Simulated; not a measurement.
**Energy ranking of Mg3SiN structures**

All numbers below come from DFT PBE, scalar-relativistic, plane waves, PAW. All cells share a 420 eV cutoff and Γ-centred k meshes spaced at most about 0.3 Å⁻¹ (about 0.25 or finer for metals, 2π included). Spin is collinear in cells that carry moments; the others ran without spin or lost their moments.

The zero of energy is the elements' standard structures at the same level (N₂ as a molecule); no fitted shifts are applied.

These are static total energies at zero pressure. Larger cells and other orderings weren't all tried, so the list isn't exhaustive. The magnetic state reached may not be the lowest.

Invented guesses were relaxed alike, and ends that match in structure, energy and magnetic state were merged. ΔE counts from the first row. Coordination counts Mg or Si atoms around N (for each partner element, those within 1.25 times its shortest distance or 1.15 times the sum of covalent radii, where it is the nearest in units of that sum or under 1.3; the shortest distance is added where it is long for a bond). The ends were matched against large subsets of the Crystallography Open Database and the Materials Project, so a missing match doesn't prove that a structure is unreported.

| # | reached from | type and space group | atoms | Å³/atom | coordination | ΔE (meV/atom) | gap on mesh (eV) | moments | in databases |
| --- | --- | --- | --- | --- | --- | --- | --- | --- | --- |
| 1 | La3InC type (Pm-3m) | antiperovskite, Pm-3m (No. 221) | 5 | 15.4 | N 6 | 0 | 0.00 | none | no match |
| 2 | random cell | P6/mmm (No. 191) | 5 | 20.9 | N 2 | 729 | 0.00 | none | no match |
| 3 | random cell | P4/mmm (No. 123) | 5 | 22.0 | N 2 | 816 | 0.00 | none | no match |
| 4 | random cell | antiperovskite, Pm-3m (No. 221) | 5 | 23.3 | N 12 from 3.5 Å | 1306 | 0.00 | parallel, 1.3 μB | no match |

The lowest: Space group Pm-3m (No. 221), cubic, a = 4.251 Å. Mg has 2 N at 2.13 Å, 4 Si at 3.01 Å and 8 Mg at 3.01 Å; Si has 12 Mg at 3.01 Å; N is surrounded by 6 Mg at 2.13 Å. Its energy over the elements is −0.33 eV/atom. It lies below the elements, which doesn't yet make it stable against other compounds or structures. An observed structure of this formula, if there is one, may be missing.

Space group Pm-3m (No. 221). a = 4.251 Å, b = 4.251 Å, c = 4.251 Å, α = 90.00°, β = 90.00°, γ = 90.00°
```csv
atom,site,symmetry,x,y,z
Mg,3c,4/mm.m,0.5000,0.0000,0.5000
Si,1a,m-3m,0.0000,0.0000,0.0000
N,1b,m-3m,0.5000,0.5000,0.5000
```

The second: Space group P6/mmm (No. 191), hexagonal, a = 5.923 Å, c = 3.437 Å. Around Mg lie 4 Mg at 2.96 Å, 2 Si at 2.96 Å, 4 N at 3.42 Å and 2 Mg at 3.44 Å; around Si lie 2 N at 1.72 Å and 6 Mg at 2.96 Å; around N lie 2 Si at 1.72 Å, 12 Mg at 3.42 Å and 2 N at 3.44 Å. Counting Mg or Si atoms around N, the first has N 6 and the second has N 2. Cells relaxed within their symmetry can be saddle points. Some candidate types were left out of the draw beforehand, so a known form may be missing.
